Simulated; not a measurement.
TaC:

```
Ta C
1.0
     3.05152    0.00000    0.00000
    -1.52576    2.64269    0.00000
     0.00000    0.00000    2.87834
Ta C
1 1
Cartesian
  1.5258 0.8809 0.0000
  0.0000 1.7618 1.4392
```

The cell was built by a generator and needn't be a form met in nature.

| Item | Value |
| --- | --- |
| Program | unnamed code |
| Task | relaxation of cell and atoms |
| Functional | HSE06 |
| Potentials or basis | built-in PAW |
| Cutoff | 420 eV (not typed: the program's choice for these potentials) |
| k mesh | 5 × 5 × 5 |
| Occupations | fermi-dirac, width 0.05 eV |
| Spin | no spin polarisation |

At the start: volume 11.61 Å³/atom.

**Question.** Where does the relaxation end?

**Answer.** It ends after 5 steps and the volume is 11.41 Å³/atom (-1.7 %); space group P-6m2 (No. 187, to 0.05 Å).

The path:
| step | energy change (eV) | largest force (eV/Å) | volume (Å³) |
| --- | --- | --- | --- |
| 1 | 0.0000 | 0.0000 | 23.21 |
| 2 | -0.0082 | 0.0000 | 22.80 |
| 3 | -0.0083 | 0.0000 | 22.82 |
| 4 | -0.0083 | 0.0000 | 22.82 |
| 5 | -0.0078 | 0.0000 | 22.82 |

Final structure:
```cif
data_structure
_symmetry_space_group_name_H-M 'P 1'
_symmetry_Int_Tables_number 1
_cell_length_a 3.0387
_cell_length_b 3.0387
_cell_length_c 2.8536
_cell_angle_alpha 90.000
_cell_angle_beta 90.000
_cell_angle_gamma 120.000
_cell_volume 22.82
loop_
_atom_site_label
_atom_site_type_symbol
_atom_site_fract_x
_atom_site_fract_y
_atom_site_fract_z
_atom_site_occupancy
Ta1 Ta 0.66667 0.33333 0.00000 1
C1 C 0.33333 0.66667 0.50000 1
```

Caveat: the k mesh is coarse (spacing up to 0.48 Å⁻¹), so the values aren't converged, least of all with exact exchange; the plane-wave basis is chosen anew once the cell has moved, so the energies of steps on either side of that aren't comparable; the PAW data sets come from PBE, with cores solved anew for the run's functional, which leaves a small shift of forces and pressure.

Timing: the HSE06 cell relaxation behind this (2 atoms in its input) took 33 s of wall time on one NVIDIA H100 GPU, with 2 threads of AMD EPYC 7R13 (Zen 3). The host was shared, so the time is rough. The program was a development build.
